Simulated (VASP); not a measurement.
# Sn: convergence, transport in the constant relaxation-time approximation

Sn, I4_1/amd (no. 141), 2 atoms in the cell. PBE, Boltzmann transport, constant relaxation time; PAW potentials Sn_d (PBE set). VASP 6.6.1.

Wanted: conductivity at 300 K within 3 %; Seebeck coefficient at 300 K within 1.5 uV/K.

POSCAR:
```
Sn
1.0
   -2.9401404553      2.9401404553      1.5993019889
    2.9401404553     -2.9401404553      1.5993019889
    2.9401404553      2.9401404553     -1.5993019889
Sn
2
Direct
    0.0000000000      0.0000000000      0.0000000000
    0.7500000000      0.2500000000      0.5000000000
```

The series start from Dense mesh (KPOINTS_ELPH): 23x23x23; TRANSPORT_NEDOS and ELPH_FERMI_NEDOS together: 501; Mesh of the SCF: 13x13x13; Cutoff ENCUT (eV): 390; ELPH_NBANDS: 11 over half the electrons; ELPH_ISMEAR: -24; PREC: Accurate; KPAR: 4. Each series keeps the choices made before it, and each single choice may use up half of a tolerance.

## Dense mesh (KPOINTS_ELPH)

| Dense mesh (KPOINTS_ELPH) | Conductivity at 300 K (S/m) | Seebeck coefficient at 300 K (uV/K) | SCF iterations |
|---|---|---|---|
| 9x9x9 | 1.8e7 | -0.5 | 13 |
| 15x15x15 | 1.76e7 | -0.9 | 13 |
| 23x23x23 | 1.77e7 | -0.6 | 13 |
| 32x32x32 | 1.76e7 | -0.8 | 13 |
| 45x45x45 (reference) | 1.76e7 | -0.7 | 13 |

Chosen: 15x15x15, the loosest value from which every tighter one stays within half of the tolerance.

## TRANSPORT_NEDOS and ELPH_FERMI_NEDOS together

| TRANSPORT_NEDOS and ELPH_FERMI_NEDOS together | Conductivity at 300 K (S/m) | Seebeck coefficient at 300 K (uV/K) | SCF iterations |
|---|---|---|---|
| 51 | 1.76e7 | -0.9 | 13 |
| 201 | 1.76e7 | -0.9 | 13 |
| 501 | 1.76e7 | -0.9 | 13 |
| 2001 | 1.76e7 | -0.9 | 13 |
| 5001 (reference) | 1.76e7 | -0.9 | 13 |

Chosen: 51.

## Mesh of the SCF

| Mesh of the SCF | Conductivity at 300 K (S/m) | Seebeck coefficient at 300 K (uV/K) | SCF iterations |
|---|---|---|---|
| 5x5x5 | 1.76e7 | -0.9 | 16 |
| 8x8x8 | 1.76e7 | -0.9 | 16 |
| 13x13x13 | 1.76e7 | -0.9 | 13 |
| 18x18x18 (reference) | 1.76e7 | -0.9 | 13 |

Chosen: 5x5x5.

## Cutoff ENCUT (eV)

| Cutoff ENCUT (eV) | Conductivity at 300 K (S/m) | Seebeck coefficient at 300 K (uV/K) | SCF iterations | Time (s) |
|---|---|---|---|---|
| 300 | 1.76e7 | -0.9 | 16 | 54 |
| 320 | 1.76e7 | -0.9 | 16 | 55 |
| 390 (reference) | 1.76e7 | -0.9 | 16 | 76 |

Chosen: 300.

## ELPH_NBANDS

| ELPH_NBANDS | Conductivity at 300 K (S/m) | Seebeck coefficient at 300 K (uV/K) | SCF iterations | Time (s) |
|---|---|---|---|---|
| 5 over half the electrons | 1.76e7 | -0.9 | 16 | 40 |
| 7 over half the electrons | 1.76e7 | -0.9 | 16 | 43 |
| 11 over half the electrons | 1.76e7 | -0.9 | 16 | 54 |
| 19 over half the electrons (reference) | 1.76e7 | -0.9 | 16 | 61 |

Chosen: 5 over half the electrons.

## ELPH_ISMEAR

| ELPH_ISMEAR | Conductivity at 300 K (S/m) | Seebeck coefficient at 300 K (uV/K) | SCF iterations | Time (s) |
|---|---|---|---|---|
| -24 | 1.76e7 | -0.9 | 16 | 40 |
| -15 | 1.76e7 | -0.9 | 16 | 48 |
| 0 | 1.76e7 | -0.8 | 16 | 42 |

Chosen: -24; no other choice that stays within half of the tolerance saves 30 % of the time.

## PREC

| PREC | Conductivity at 300 K (S/m) | Seebeck coefficient at 300 K (uV/K) | SCF iterations | Time (s) |
|---|---|---|---|---|
| Accurate | 1.76e7 | -0.9 | 16 | 40 |
| Normal | 1.76e7 | -0.9 | 16 | 20 |

Chosen: Normal, the fastest of those that stay within half of the tolerance.

## KPAR

| KPAR | Conductivity at 300 K (S/m) | Seebeck coefficient at 300 K (uV/K) | SCF iterations | Time (s) |
|---|---|---|---|---|
| 4 | 1.76e7 | -0.9 | 16 | 20 |
| 1 | 1.76e7 | -0.9 | 16 | 21 |

Chosen: 4.

A joint check of all choices isn't shown.

## The input

INCAR:
```
  ALGO = Normal
  EDIFF = 1E-8
  ELPH_FERMI_NEDOS = 51
  ELPH_ISMEAR = -24
  ELPH_MODE = TRANSPORT
  ELPH_NBANDS = 19
  ELPH_SCATTERING_APPROX = CRTA
  ELPH_SELFEN_CARRIER_DEN = 0.0
  ELPH_SELFEN_TEMPS = 300 500 700 900
  ENCUT = 300
  GGA = PE
  ISMEAR = 1
  KPAR = 4
  LASPH = T
  LCHARG = F
  LREAL = F
  LWAVE = F
  NELM = 100
  PREC = Normal
  SIGMA = 0.1
  TRANSPORT_NEDOS = 51
  TRANSPORT_RELAXATION_TIME = 1E-14
```

KPOINTS:
```
Automatic mesh
0
Gamma
  5 5 5
  0 0 0
```

KPOINTS_ELPH:
```
Automatic mesh
0
Gamma
  15 15 15
  0 0 0
```

Commands:
```
cat potpaw_PBE.64/Sn_d/POTCAR > POTCAR
mpirun -np 4 vasp_std > vasp.out
```

Limits: Conductivity and heat conductivity scale with the typed relaxation time, here the same at all temperatures, so the change of scattering with temperature is missing; runs without spin-orbit coupling miss its shifts and splittings of the bands, which are large with heavy elements.

The chosen input took VASP 6.6.1 20 s on 4 cores (Intel Xeon Platinum 8259CL @ 2.50GHz (Skylake/Cascade Lake)), a shared host.

## An input that fails: SERTA without the electron-phonon potential

VASP's message: Failed to open phelel_params.hdf5.  Please check if the file is present in the current path.

Changes against the starting input:
```
- ELPH_SCATTERING_APPROX = CRTA
+ ELPH_SCATTERING_APPROX = SERTA
```
